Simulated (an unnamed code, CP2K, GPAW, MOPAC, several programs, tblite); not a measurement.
CaS (CsCl type) from semi-empirical methods to plane-wave DFT

CaS built on the CsCl prototype, relaxed with r2SCAN in the unnamed code, was computed with several methods. It is cubic, Pm-3m (No. 221); conventional cell a = 3.477 Å, 21.02 Å³ an atom. Ca is surrounded by 8 S at 3.01 Å; S is surrounded by 8 Ca at 3.01 Å. No spin polarisation and no zero-point or thermal motion; the cell was built from a prototype and may be hypothetical.

```cif
data_structure
_symmetry_space_group_name_H-M 'Pm-3m'
_symmetry_Int_Tables_number 221
_cell_length_a 3.4769
_cell_length_b 3.4769
_cell_length_c 3.4769
_cell_angle_alpha 90.000
_cell_angle_beta 90.000
_cell_angle_gamma 90.000
_cell_volume 42.03
loop_
_atom_site_label
_atom_site_type_symbol
_atom_site_symmetry_multiplicity
_atom_site_Wyckoff_symbol
_atom_site_fract_x
_atom_site_fract_y
_atom_site_fract_z
_atom_site_occupancy
Ca1 Ca 1 a 0.00000 0.00000 0.00000 1
S1 S 1 b 0.50000 0.50000 0.50000 1
```

Gaps and times are for a single point on this cell; volume and bulk modulus come from each method's own relaxation or energy curve at fixed shape. Times are rough, from shared hosts (Arm Neoverse V1), and each method has its own mesh and cell size. A dagger marks a closed or tiny gap in a crystal that DFT finds insulating: a failure of the method or a wrong SCF state. PM6 (MOPAC): levels, charges or heat of formation failed a check of plausibility, so no values are given. The energy curve of PM7 (MOPAC) is jagged, so its SCF state, and with it the gap, is in doubt. A star marks a curve whose lowest point is an end point. PM6 (MOPAC), PM7 (MOPAC), GFN1-xTB (tblite), GFN2-xTB (tblite) treat a cluster of cells at its zone centre, which samples few k points: where these miss a band edge, the gap comes out too large for that reason alone. Gaps from k meshes are read at a limited set of points (mesh, symmetry points, PBE's band edges), so each method's own least gap may be somewhat smaller. xTB and the PM methods were fitted mostly to molecules, and can miss a solid's gap by electronvolts. Minimal bases can be far off for gaps. d marks a direct gap, i an indirect one (no mark: not told apart), a dash a value that wasn't computed or didn't pass its checks.

```
                              method              kind  gap (eV)  own volume (Å³/atom)  bulk modulus (GPa)  atoms computed  processor time
light PBE (260 eV and a coarse mesh)  light plane-wave    1.32 d                     –                   –               2          0.58 s
                                 PBE         semilocal    1.34 d                 21.24                  60               2           1.4 s
                              r2SCAN         semilocal    1.79 d                 21.02                  65               2           3.9 s
                      PBE/SZV (CP2K)       small basis    0.30 i                     –                   –               2               –
                         PM7 (MOPAC)    semi-empirical     0.13†                     –                   –              54               –
                   GFN1-xTB (tblite)     tight binding     0.00†                18.78*                 81*              54               –
                         PM6 (MOPAC)    semi-empirical         –                     –                   –              54               –
                   GFN2-xTB (tblite)     tight binding     0.13†                     –                   –              54               –
                     PBE/DZVP (CP2K)       small basis    1.25 d                 21.56                  60               2               –
              PBE/single zeta (GPAW)       small basis    1.44 d                     –                   –               2               –
```

Against r2SCAN (1.79 eV) and with closed or daggered gaps left aside, the nearest gap at the points sampled is that of PBE/single zeta (GPAW) (-0.35 eV) and the farthest that of PBE/SZV (CP2K) (-1.49 eV). r2SCAN is only a yardstick of convenience: semilocal gaps usually lie below measured ones, which GLLB-SC and hybrids aim to mend.

Volumes against r2SCAN's: PBE +1.1 %, PBE/DZVP (CP2K) +2.6 %.

Runs without a result: GLLB-SC (GPAW) (single point).
